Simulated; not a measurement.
This is a relaxation of cell and atoms with a PAW code on an ordered 8-atom cell of ScAlN₂ on the wurtzite lattice (P3m1); the level of theory is PBE. The starting cell was estimated from covalent radii.

```yaml
crystal:
  lattice:
    - [3.3068928024, 0.0, 0.0]
    - [-1.6534464012, 2.8638531745, 0.0]
    - [0.0, 0.0, 10.8003118927]
  atoms:
    - { symbol: Al, position: [0.3333333333, 0.6666666667, 0.0] }
    - { symbol: Sc, position: [0.3333333333, 0.6666666667, 0.5] }
    - { symbol: Al, position: [0.6666666667, 0.3333333333, 0.25] }
    - { symbol: Sc, position: [0.6666666667, 0.3333333333, 0.75] }
    - { symbol: "N", position: [0.3333333333, 0.6666666667, 0.1875] }
    - { symbol: "N", position: [0.3333333333, 0.6666666667, 0.6875] }
    - { symbol: "N", position: [0.6666666667, 0.3333333333, 0.4375] }
    - { symbol: "N", position: [0.6666666667, 0.3333333333, 0.9375] }
kpoints:
  mp_grid: { grid: [12, 12, 2] }
hamiltonian:
  xc: pbe
scf:
  occupations: { method: fermi_dirac, width: 0.02 }
relax:
  f_tol: 0.005
  cell: {}
```

The trajectory has 10 recorded frames, each with positions in Å and forces in eV/Å. Some frames, the last among them, repeat a geometry solved again on a basis re-selected at its cell; pressure is positive in compression.

Step 1: energy 0.0 meV/atom from step 1, largest force component 2.467 eV/Å, pressure -0.68 GPa
```xyz
8
Lattice="3.3069 0.0000 0.0000 -1.6534 2.8639 0.0000 0.0000 0.0000 10.8003" Properties=species:S:1:pos:R:3:forces:R:3 pbc="T T T"
Al    0.0000    1.9092    0.0000    0.0000    0.0000    0.2168
Sc    0.0000    1.9092    5.4002    0.0000    0.0000   -0.9365
Al    1.6534    0.9546    2.7001    0.0000    0.0000   -0.2056
Sc    1.6534    0.9546    8.1002    0.0000    0.0000   -0.3040
N     0.0000    1.9092    2.0251    0.0000    0.0000    0.2629
N     0.0000    1.9092    7.4252    0.0000    0.0000    0.2882
N     1.6534    0.9546    4.7251    0.0000    0.0000   -1.7892
N     1.6534    0.9546   10.1253    0.0000    0.0000    2.4674
```

Step 2: energy -64.7 meV/atom from step 1, largest force component 0.832 eV/Å, pressure -2.51 GPa
```xyz
8
Lattice="3.3461 0.0000 0.0000 -1.6730 2.8978 0.0000 0.0000 0.0000 10.5118" Properties=species:S:1:pos:R:3:forces:R:3 pbc="T T T"
Al    0.0000    1.9319    0.0679    0.0000    0.0000    0.4519
Sc    0.0000    1.9319    5.1355    0.0000    0.0000   -0.5577
Al    1.6730    0.9659    2.5171    0.0000    0.0000    0.6094
Sc    1.6730    0.9659    7.9507    0.0000    0.0000   -0.8323
N     0.0000    1.9319    2.0188    0.0000    0.0000   -0.4880
N     0.0000    1.9319    7.2241    0.0000    0.0000    0.6411
N     1.6730    0.9659    4.4639    0.0000    0.0000   -0.5487
N     1.6730    0.9659   10.0412    0.0000    0.0000    0.7240
```

Step 3: energy -74.4 meV/atom from step 1, largest force component 0.227 eV/Å, pressure -0.21 GPa
```xyz
8
Lattice="3.3273 0.0000 0.0000 -1.6637 2.8815 0.0000 0.0000 0.0000 10.4766" Properties=species:S:1:pos:R:3:forces:R:3 pbc="T T T"
Al    0.0000    1.9210    0.1088    0.0000    0.0000   -0.0096
Sc    0.0000    1.9210    5.0779    0.0000    0.0000   -0.1638
Al    1.6637    0.9605    2.5096    0.0000    0.0000    0.0552
Sc    1.6637    0.9605    7.9191    0.0000    0.0000   -0.2271
N     0.0000    1.9210    2.0153    0.0000    0.0000   -0.0481
N     0.0000    1.9210    7.1979    0.0000    0.0000    0.1921
N     1.6637    0.9605    4.4031    0.0000    0.0000    0.0163
N     1.6637    0.9605   10.0554    0.0000    0.0000    0.1851
```

Question: Estimate where the relaxation ends.

Answer:
Step 4: energy -74.8 meV/atom from step 1, largest force component 0.053 eV/Å, pressure +0.03 GPa
```xyz
8
Lattice="3.3217 0.0000 0.0000 -1.6609 2.8767 0.0000 0.0000 0.0000 10.5013" Properties=species:S:1:pos:R:3:forces:R:3 pbc="T T T"
Al    0.0000    1.9178    0.1135    0.0000    0.0000   -0.0432
Sc    0.0000    1.9178    5.0839    0.0000    0.0000   -0.0310
Al    1.6609    0.9589    2.5176    0.0000    0.0000   -0.0528
Sc    1.6609    0.9589    7.9349    0.0000    0.0000   -0.0453
N     0.0000    1.9178    2.0183    0.0000    0.0000    0.0511
N     0.0000    1.9178    7.2162    0.0000    0.0000    0.0402
N     1.6609    0.9589    4.4087    0.0000    0.0000    0.0364
N     1.6609    0.9589   10.0871    0.0000    0.0000    0.0447
```

Step 5: energy -74.9 meV/atom from step 1, largest force component 0.035 eV/Å, pressure +0.04 GPa
```xyz
8
Lattice="3.3205 0.0000 0.0000 -1.6602 2.8756 0.0000 0.0000 0.0000 10.5068" Properties=species:S:1:pos:R:3:forces:R:3 pbc="T T T"
Al    0.0000    1.9171    0.1121    0.0000    0.0000    0.0272
Sc    0.0000    1.9171    5.0840    0.0000    0.0000   -0.0063
Al    1.6602    0.9585    2.5148    0.0000    0.0000    0.0249
Sc    1.6602    0.9585    7.9372    0.0000    0.0000    0.0068
N     0.0000    1.9171    2.0226    0.0000    0.0000   -0.0347
N     0.0000    1.9171    7.2221    0.0000    0.0000   -0.0024
N     1.6602    0.9585    4.4109    0.0000    0.0000   -0.0015
N     1.6602    0.9585   10.0967    0.0000    0.0000   -0.0142
```

Step 6 (rejected): energy -74.8 meV/atom from step 1, largest force component 0.067 eV/Å, pressure -0.06 GPa
```xyz
8
Lattice="3.3227 0.0000 0.0000 -1.6614 2.8776 0.0000 0.0000 0.0000 10.5015" Properties=species:S:1:pos:R:3:forces:R:3 pbc="T T T"
Al    0.0000    1.9184    0.1137    0.0000    0.0000   -0.0537
Sc    0.0000    1.9184    5.0799    0.0000    0.0000    0.0459
Al    1.6614    0.9592    2.5176    0.0000    0.0000   -0.0438
Sc    1.6614    0.9592    7.9319    0.0000    0.0000    0.0013
N     0.0000    1.9184    2.0195    0.0000    0.0000    0.0669
N     0.0000    1.9184    7.2175    0.0000    0.0000   -0.0119
N     1.6614    0.9592    4.4116    0.0000    0.0000   -0.0313
N     1.6614    0.9592   10.0890    0.0000    0.0000    0.0267
```

Step 7: energy -74.9 meV/atom from step 1, largest force component 0.001 eV/Å, pressure 0.00 GPa
```xyz
8
Lattice="3.3214 0.0000 0.0000 -1.6607 2.8764 0.0000 0.0000 0.0000 10.5039" Properties=species:S:1:pos:R:3:forces:R:3 pbc="T T T"
Al    0.0000    1.9176    0.1125    0.0000    0.0000    0.0005
Sc    0.0000    1.9176    5.0826    0.0000    0.0000   -0.0010
Al    1.6607    0.9588    2.5154    0.0000    0.0000   -0.0008
Sc    1.6607    0.9588    7.9349    0.0000    0.0000    0.0013
N     0.0000    1.9176    2.0211    0.0000    0.0000    0.0003
N     0.0000    1.9176    7.2199    0.0000    0.0000   -0.0004
N     1.6607    0.9588    4.4102    0.0000    0.0000    0.0008
N     1.6607    0.9588   10.0931    0.0000    0.0000   -0.0007
```

Step 8: energy -74.5 meV/atom from step 1, largest force component 0.001 eV/Å, pressure -0.05 GPa
```xyz
8
Lattice="3.3214 0.0000 0.0000 -1.6607 2.8764 0.0000 0.0000 0.0000 10.5039" Properties=species:S:1:pos:R:3:forces:R:3 pbc="T T T"
Al    0.0000    1.9176    0.1125    0.0000    0.0000    0.0002
Sc    0.0000    1.9176    5.0826    0.0000    0.0000   -0.0014
Al    1.6607    0.9588    2.5154    0.0000    0.0000   -0.0011
Sc    1.6607    0.9588    7.9349    0.0000    0.0000    0.0008
N     0.0000    1.9176    2.0211    0.0000    0.0000    0.0008
N     0.0000    1.9176    7.2199    0.0000    0.0000    0.0000
N     1.6607    0.9588    4.4102    0.0000    0.0000    0.0010
N     1.6607    0.9588   10.0931    0.0000    0.0000   -0.0004
```

Step 9: energy -74.5 meV/atom from step 1, largest force component 0.004 eV/Å, pressure +0.01 GPa
```xyz
8
Lattice="3.3217 0.0000 0.0000 -1.6608 2.8767 0.0000 0.0000 0.0000 10.4976" Properties=species:S:1:pos:R:3:forces:R:3 pbc="T T T"
Al    0.0000    1.9178    0.1122    0.0000    0.0000   -0.0005
Sc    0.0000    1.9178    5.0791    0.0000    0.0000   -0.0025
Al    1.6608    0.9589    2.5136    0.0000    0.0000   -0.0035
Sc    1.6608    0.9589    7.9299    0.0000    0.0000   -0.0022
N     0.0000    1.9178    2.0202    0.0000    0.0000    0.0038
N     0.0000    1.9178    7.2159    0.0000    0.0000    0.0012
N     1.6608    0.9589    4.4080    0.0000    0.0000    0.0031
N     1.6608    0.9589   10.0873    0.0000    0.0000    0.0006
```

Step 10: energy -74.5 meV/atom from step 1, largest force component 0.004 eV/Å, pressure +0.01 GPa
```xyz
8
Lattice="3.3217 0.0000 0.0000 -1.6608 2.8767 0.0000 0.0000 0.0000 10.4976" Properties=species:S:1:pos:R:3:forces:R:3 pbc="T T T"
Al    0.0000    1.9178    0.1122    0.0000    0.0000   -0.0005
Sc    0.0000    1.9178    5.0791    0.0000    0.0000   -0.0025
Al    1.6608    0.9589    2.5136    0.0000    0.0000   -0.0035
Sc    1.6608    0.9589    7.9299    0.0000    0.0000   -0.0022
N     0.0000    1.9178    2.0202    0.0000    0.0000    0.0039
N     0.0000    1.9178    7.2159    0.0000    0.0000    0.0012
N     1.6608    0.9589    4.4080    0.0000    0.0000    0.0030
N     1.6608    0.9589   10.0873    0.0000    0.0000    0.0006
```

In 8 steps the volume changed by -1.9 %; between the first SCF and the last, each on a basis chosen for its cell, the energy fell by 74.5 meV an atom. At the end: the symmetry is P3m1 (No. 156, trigonal); conventional cell a = 3.322 Å, c = 10.498 Å, 12.54 Å³ an atom. Al is surrounded by 4 N at 1.91–1.99 Å; Sc is surrounded by 4 N at 2.03–2.14 Å; Al is surrounded by 4 N at 1.89–1.98 Å; Sc is surrounded by 4 N at 2.05–2.16 Å; N is surrounded by 4 Al at 1.91–1.98 Å; N is surrounded by 4 Sc at 2.05–2.14 Å; N is surrounded by 1 Al at 1.89 Å and 3 Sc at 2.03 Å; N is surrounded by 3 Al at 1.99 Å and 1 Sc at 2.16 Å.

Command: `dft run input.yaml --threads 4 --pin off --max-ram 6451MiB --backend cpu --events-out ev --progress --plain --runs-dir out`. It took 24 s on 4 threads of Arm Neoverse V2, on a shared host; peak host memory 0.44 GiB.

The calculation is spin-unpolarised, and the structure need not be a phase that has been made.
